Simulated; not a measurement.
Computed with an electronic-structure code, DFT PBE, scalar-relativistic, plane waves, PAW. Settings: cutoff 420 eV, Γ-centred meshes spaced at most about 0.3 Å⁻¹, and about 0.25 Å⁻¹ or finer for metals (2π included), Gaussian smearing. No spin polarisation.

Temperature and zero-point effects are left out.

Question: Order these relaxed structures of Ti3Te3Mo2 by energy, lowest first, with the energy over the lowest of them.
A.

```xyz
8
Lattice="3.5015 0.0000 0.0000 0.0000 4.5148 0.0000 0.0000 0.0000 9.3307" Properties=species:S:1:pos:R:3 pbc="T T T"
Ti    1.7507    0.0000    0.0000
Ti    0.0000    2.2574    4.6654
Ti    0.0000    2.2574    0.0000
Te    1.7507    2.2574    2.1440
Te    1.7507    2.2574    7.1867
Te    1.7507    0.0000    4.6654
Mo    0.0000    0.0000    2.2323
Mo    0.0000    0.0000    7.0985
```

B.

```xyz
8
Lattice="3.6268 2.0939 3.3203 -3.6268 2.0939 3.3203 0.0000 -4.1878 3.3203" Properties=species:S:1:pos:R:3 pbc="T T T"
Ti    0.9094   -2.6128    3.3203
Ti    1.8080    2.0939    3.3203
Ti   -2.7174    0.5188    3.3203
Te   -1.0326   -1.7886    4.9805
Te    2.0653    0.0000    4.9805
Te   -1.0326    1.7886    4.9805
Mo    0.0000    0.0000    7.2357
Mo    0.0000    0.0000    2.7253
```

C.

```xyz
8
Lattice="7.4686 0.0000 0.0000 -3.7343 6.4680 0.0000 0.0000 0.0000 3.4575" Properties=species:S:1:pos:R:3 pbc="T T T"
Ti    3.2898    0.0000    1.7287
Ti    2.0894    3.6190    1.7287
Ti   -1.6449    2.8490    1.7287
Te    5.4825    0.0000    0.0000
Te    0.9931    1.7200    0.0000
Te   -2.7412    4.7480    0.0000
Mo    0.0000    4.3120    0.0000
Mo    3.7343    2.1560    0.0000
```

Answer: C (0 meV/atom), A (50 meV/atom), B (85 meV/atom). Forms: C P-62m; A Pmmm; B R32. Counting Te atoms around Mo and Ti (those within 1.25 times the shortest such distance or 1.15 times the sum of covalent radii, 1.27 where that leaves under three; a plus sign parts nearer from farther groups; a slash parts the counts of unlike sites): C has Ti 2+4, Mo 3; A has Ti 4/8, Mo 6; B has Ti 2+2+2, Mo 6. All come from invented guesses.

These runs have no spin–orbit coupling, which can matter for Te. Cells relaxed within their symmetry can be saddle points. Some candidate types were left out of the draw beforehand, so a known form may be missing.
